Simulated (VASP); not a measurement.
A run of VASP 6.6.1 is set up as follows.

File INCAR:

```
PREC = Accurate
ENCUT = 520
EDIFF = 1E-6
ISMEAR = 0
SIGMA = 0.1
LREAL = F
LASPH = T
NELM = 80
ALGO = Fast
ISIF = 2
LWAVE = F
LCHARG = F
GGA = PE
NBANDS = 36
```

KPOINTS

```
regular mesh
0
Gamma
  4 4 4
```

File POSCAR:

```
Zr3B5
1.0
    3.9280068800      0.0000000000      0.0000000000
    0.0000000000      3.9280068800      0.0000000000
    0.0000000000      0.0000000000      3.9280068800
Zr B
3 5
Direct
    0.5000000000      0.0000000000      0.0000000000
    0.0000000000      0.5000000000      0.0000000000
    0.0000000000      0.0000000000      0.5000000000
    0.0000000000      0.5000000000      0.5000000000
    0.5000000000      0.0000000000      0.5000000000
    0.5000000000      0.5000000000      0.0000000000
    0.5000000000      0.5000000000      0.5000000000
    0.0000000000      0.0000000000      0.0000000000
```

Potentials or basis: VASP PAW PBE potentials, release 64 (Zr_sv, B).

Run with:

```bash
$ cat potpaw_PBE.64/Zr_sv/POTCAR potpaw_PBE.64/B/POTCAR > POTCAR
$ mpirun -np 1 vasp_std > vasp.out
```

**Question.** Predict the pressure.

**Answer.** 209.8 GPa.

**Question.** What does it give for the band gap on the k mesh?

**Answer.** None (metal or under the smearing width).

Caveat: the k mesh is coarse (spacing up to 0.40 Å⁻¹), so the values aren't converged; the pressure on the cell as given is tens of GPa.

The PBE single point behind this (8 atoms in its input) took 21 s on one MPI rank of Intel Xeon 6975P-C (Granite Rapids). The host was shared with other jobs.
